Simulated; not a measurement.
## Formation energy of HfRu

```yaml
crystal:
  lattice:
    - [3.24770, 0.00000, 0.00000]
    - [0.00000, 3.24770, 0.00000]
    - [0.00000, 0.00000, 3.24770]
  atoms:
    - { symbol: Hf, position: [0.00000, 0.00000, 0.00000] }
    - { symbol: Ru, position: [0.50000, 0.50000, 0.50000] }
```

The cell comes from a relaxation on PAW files under the same functional, begun from a database entry that needn't be the ground state.

All numbers are PBE results (scalar-relativistic) from the program, with a Γ-centred 13×13×13 k mesh, Fermi–Dirac smearing of 0.05 eV, no spin polarisation. Methods: LAPW: all electrons, basis error target 0.5 meV/atom; PAW: frozen-core files, cutoff 420 eV; crystal datasets: all electrons, by PAW datasets that the program makes for each cell.

The elements are taken as Hf hcp, Ru hcp, each relaxed on PAW files under the same functional and computed by the same method as the compound; zero-point and thermal terms are left out.

Spin–orbit coupling is left out, which matters for the heavy atoms.

Question: What is the formation energy by LAPW, and how far do the other methods lie from it?

Answer: -0.767 eV/atom; PAW -0.6 meV/atom; crystal datasets 0.0 meV/atom. The compound is bound against these elements; other compounds of the system weren't compared.

Question: Give the LAPW value for one formula unit in kJ/mol.

Answer: -0.767 eV/atom × 2 atoms × 96.485 kJ/(mol·eV) = -148.0 kJ/mol, at zero temperature and without zero-point motion.

Cost: 3 timed runs behind this (inputs of 2 atoms) took 1.3 to 15 s of wall time each, on 2 threads of Intel Xeon 6975P-C (Granite Rapids). Launch command: `dft run input.yaml --threads 2 --pin off --max-ram 5120MiB --backend cpu --events-out ev --progress --plain --runs-dir out`. The hosts were shared with other jobs. The program was a development build.
